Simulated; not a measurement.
**¹⁷O NMR of the central transition in TaNO at a changed volume**

Cell: a COD entry, relaxed with PBE at fixed cell and then changed (volume scaled by 1.06, ions relaxed).

Space group P2_1/c (No. 14); a = 5.0879, b = 5.1490, c = 5.3020 Å, β = 99.80°.

```
site  Wyckoff  site symmetry       x       y       z
  Ta       4e              1  0.2925  0.0486  0.2183
   N       4e              1  0.4507  0.7563  0.4733
   O       4e              1  0.0610  0.3227  0.3515
```

One atom of each set is listed.

All values are calculated (DFT, PBE, plane waves and PAW, scalar-relativistic, 420 eV cutoff, Γ-centred 6×6×6 k-points, Fermi–Dirac smearing 0.02 eV), not measured.

¹⁷O has I = 5/2 and Q = -25.58 mb (Pyykkö 2018); at 23.5 T its Larmor frequency is ν₀ = 135.7 MHz. Only the quadrupole interaction is simulated: positions count from each site's isotropic chemical shift, and J coupling is left out, as are shift anisotropy and dipolar coupling, which fast spinning averages.

Simulated pattern of one O site (fast magic-angle spinning, Gaussian broadening 0.02 kHz):

```json
{"offset (kHz)": "-0.5537", "height": "0"}
{"offset (kHz)": "-0.5348", "height": "1"}
{"offset (kHz)": "-0.5159", "height": "8"}
{"offset (kHz)": "-0.4970", "height": "15"}
{"offset (kHz)": "-0.4781", "height": "17"}
{"offset (kHz)": "-0.4592", "height": "18"}
{"offset (kHz)": "-0.4403", "height": "18"}
{"offset (kHz)": "-0.4215", "height": "19"}
{"offset (kHz)": "-0.4026", "height": "20"}
{"offset (kHz)": "-0.3837", "height": "22"}
{"offset (kHz)": "-0.3648", "height": "23"}
{"offset (kHz)": "-0.3459", "height": "25"}
{"offset (kHz)": "-0.3270", "height": "27"}
{"offset (kHz)": "-0.3081", "height": "34"}
{"offset (kHz)": "-0.2892", "height": "62"}
{"offset (kHz)": "-0.2704", "height": "91"}
{"offset (kHz)": "-0.2515", "height": "100"}
{"offset (kHz)": "-0.2326", "height": "82"}
{"offset (kHz)": "-0.2137", "height": "62"}
{"offset (kHz)": "-0.1948", "height": "52"}
{"offset (kHz)": "-0.1759", "height": "45"}
{"offset (kHz)": "-0.1570", "height": "41"}
{"offset (kHz)": "-0.1382", "height": "37"}
{"offset (kHz)": "-0.1193", "height": "35"}
{"offset (kHz)": "-0.1004", "height": "32"}
{"offset (kHz)": "-0.0815", "height": "31"}
{"offset (kHz)": "-0.0626", "height": "29"}
{"offset (kHz)": "-0.0437", "height": "27"}
{"offset (kHz)": "-0.0248", "height": "26"}
{"offset (kHz)": "-0.0059", "height": "18"}
{"offset (kHz)": "0.0129", "height": "2"}
{"offset (kHz)": "0.0318", "height": "0"}
```

**Question.** Which |C_Q| and η does the pattern imply?

**Answer.** The pattern spans 0.524 kHz before broadening and its centre of gravity is at -0.236 kHz, which fixes P_Q; the places of the horns and steps fix η. That gives P_Q = 2.31 MHz, |C_Q| = 2.04 MHz and η = 0.92. The sign of C_Q can't be read from the pattern.

Without spin–orbit coupling the gradients at and beside Ta can be off by some per cent, at some sites by more. At this changed cell the PBE pressure is -11 GPa.

The relaxation (7 steps) took 68 s of wall time (4.1 min of CPU time) and 1 GiB at its peak, on 4 threads of Intel Xeon Platinum 8259CL CPU @ 2.50GHz (Skylake/Cascade Lake) (x86_64; 16 cores open to the job, memory cap 8.0 GiB, no GPU), a shared host with a load of 0.7 a core.
